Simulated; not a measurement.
# BiSBr: the cost of one run

Method: DFT PBE, plane waves, PAW, scalar-relativistic, no spin polarisation.

## Step 1: The system as given

The cell holds 12 atoms (Bi4Br4S4): a = 8.253 Å, b = 9.745 Å, c = 4.064 Å, α = 89.73°, β = 89.35°, γ = 89.98°.

Coordinates:

```xyz
12
Lattice="8.2533 0.0016 0.0465 0.0019 9.7451 0.0235 0.0233 0.0097 4.0640" Properties=species:S:1:pos:R:3 pbc="T T T"
Bi    1.1550    1.1800    1.0186
Bi    7.0776    8.3877    3.0071
Bi    5.2671    3.5375    1.1544
Bi    3.0534    6.1836    3.1275
S     6.6414    0.3276    1.1017
Br    1.7238    9.3851    3.1027
S     2.4899    4.5135    1.0502
S     5.6953    5.3412    3.0576
Br    4.0589    7.9499    1.1107
S     4.3861    1.6394    3.0547
Br    8.2112    6.6067    1.0777
Br    0.1604    3.0819    3.0095
```

## Step 2: Dynamics

input.yaml

```yaml
crystal:
  lattice:
    - [8.253278, 0.001562, 0.046513]
    - [0.00189, 9.745089, 0.023483]
    - [0.023257, 0.009708, 4.064029]
  atoms:
    - { symbol: Bi, position: [0.139219, 0.120818, 0.248338] }
    - { symbol: Bi, position: [0.855307, 0.859849, 0.725165] }
    - { symbol: Bi, position: [0.637327, 0.362632, 0.274656] }
    - { symbol: Bi, position: [0.36767, 0.633719, 0.761694] }
    - { symbol: S, position: [0.803952, 0.033229, 0.261703] }
    - { symbol: Br, position: [0.206513, 0.962271, 0.755522] }
    - { symbol: S, position: [0.30087, 0.462854, 0.252293] }
    - { symbol: S, position: [0.687855, 0.547242, 0.74132] }
    - { symbol: Br, position: [0.490859, 0.815444, 0.262963] }
    - { symbol: S, position: [0.529303, 0.167403, 0.74462] }
    - { symbol: Br, position: [0.994037, 0.677544, 0.249892] }
    - { symbol: Br, position: [0.017281, 0.315517, 0.738508] }
kpoints:
  mp_grid: { grid: [2, 2, 4] }
magnetization:
  spin_polarized: false
scf:
  occupations: { method: fermi_dirac, width: 0.1 }
hamiltonian:
  pseudopotentials: { kind: paw }
  xc: pbe
basis:
  ecutwfc: 420
md:
  timestep: 1.0
  n_steps: 60
  ensemble: nvt_langevin
  temperature: 1200.0
  initial_velocities: maxwell_boltzmann
  seed: 675099
```

The run is started by

```
$ dft run input.yaml --threads 2 --pin off --max-ram 2560MiB --backend cpu --events-out ev --progress --plain --runs-dir out
```

What time and memory should one allow on 2 threads of Intel Xeon Platinum 8488C (Sapphire Rapids), shared host?

About 6.3 min, with a peak of 0.89 GiB.
